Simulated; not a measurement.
A single-point calculation of MgS as a honeycomb monolayer with a PAW code, at the level r2SCAN. The geometry is the r2SCAN minimum.

The input:
```yaml
crystal:
  lattice:
    - [4.0769098804, 0.0, 0.0]
    - [-2.0384549402, 3.5307075254, 0.0]
    - [0.0, 0.0, 24.6]
  atoms:
    - { symbol: Mg, position: [0.3333333333, 0.6666666667, 0.33333821] }
    - { symbol: S, position: [0.6666666667, 0.3333333333, 0.3333284566] }
  periodic: [true, true, false]
kpoints:
  mp_grid: { grid: [12, 12, 1] }
  band_path:
    path: [[0.0, 0.0, 0.0], [0.5, 0.0, 0.0], [0.3333333333, 0.3333333333, 0.0]]
    npoints: 1
hamiltonian:
  xc: r2scan
scf:
  occupations: { method: fixed }
  n_extra_bands: 4
output:
  forces: true
  stress: true
  eigenvalues: true
```

Command: `dft run input.yaml --threads 2 --pin off --max-ram 20275MiB --backend cpu --events-out ev --progress --plain --runs-dir out`. Wall time 8.5 s on 2 threads of AMD EPYC 7R13 Processor (Zen 3), on a shared host, load about 3.6 per core; peak host memory 1.3 GiB.

Q: What does the program print?

A: What the program printed (shortened):
```
Warning: the atoms were moved onto the symmetric positions of the space group found under crystal.symmetry.tolerance 1.0e-5 (fractional […]
Pseudopotential: Mg, paw, valence charge 10, recommended cutoff 500 eV (meta_gga)
Pseudopotential: S, paw, valence charge 6, recommended cutoff 500 eV (meta_gga)
Functional definition: r2SCAN
Crystal: 2 atoms, lattice volume = 354.102 Å³
Basis set: ecut = 500 eV, 9047 PW (Γ)
Bands: 12, of which v1, the nominal top of the filled ones, is band 8 counted from 1 (7 counted from 0)
Symmetry: 12 space group operations
Space group: P-6m2 (ITA 187)
k-points: 19 of 144 (time reversal used)
preconditioner: auto → none  [insulator: Δε(μ)=4.120 eV  ℏωp=5.6 eV]
SCF converged after 6 iterations
Free energy (F): -2834.736694 eV
Fermi energy:    -6.089826 eV
--- Per-component energies (eV) ---
  E_band       = -531.990661
  E_kinetic    = 182.553101
  E_local      = -10787.522348
  E_nonlocal   = 123.789437
  E_hartree    = 5062.400511
  E_xc         = -119.183236
  E_vxc        = -134.737068
  E_paw        = -905.782016
  E_vpaw       = -48.347718
  E_vtau       = 7.472936
  E_ewald      = 3609.143832
  E_core_change = -0.135975
--- 2D stress c σ (N/m, compression-positive) ---
        0.004345       0.000000       0.000000
        0.000000       0.004345       0.000000
        0.000000       0.000000       0.000000
  P = ½ c Tr σ = 0.0043 N/m
```
Iteration counts and the last digits belong to this one run.

Levels at the listed points, from bands.tsv (eV from the Fermi energy, bands near the gap, counted from 0):
```tsv
# k_distance	band_3	band_4	band_5	band_6	band_7	band_8	band_9	band_10	band_11
# fermi_ev = -6.089826
# [0, 0, 0] at k_distance = 0.000000
# [0.5, 0, 0] at k_distance = 0.889791
# [0.3333333333, 0.3333333333, 0] at k_distance = 1.403512
# levels_relative_to = fermi_ev
0.000	-41.960	-11.246	-0.853	-0.478	-0.478	4.113	6.001	6.252	6.835
0.890	-41.961	-10.778	-2.749	-0.936	-0.104	5.583	5.749	8.131	8.700
1.404	-41.961	-10.716	-2.310	-1.956	0.000	6.195	7.487	7.655	8.060
```
In order the rows are Γ, M, K.

r2SCAN gives an indirect gap of 4.11 eV, from K to Γ; the least direct gap is 4.59 eV at Γ. Edges are sought over the mesh and the listed points. The mean stress is close to zero (0.00 N/m).

Values at 0 K without nuclear motion; spin polarisation is off, and the phase may be a hypothetical one.
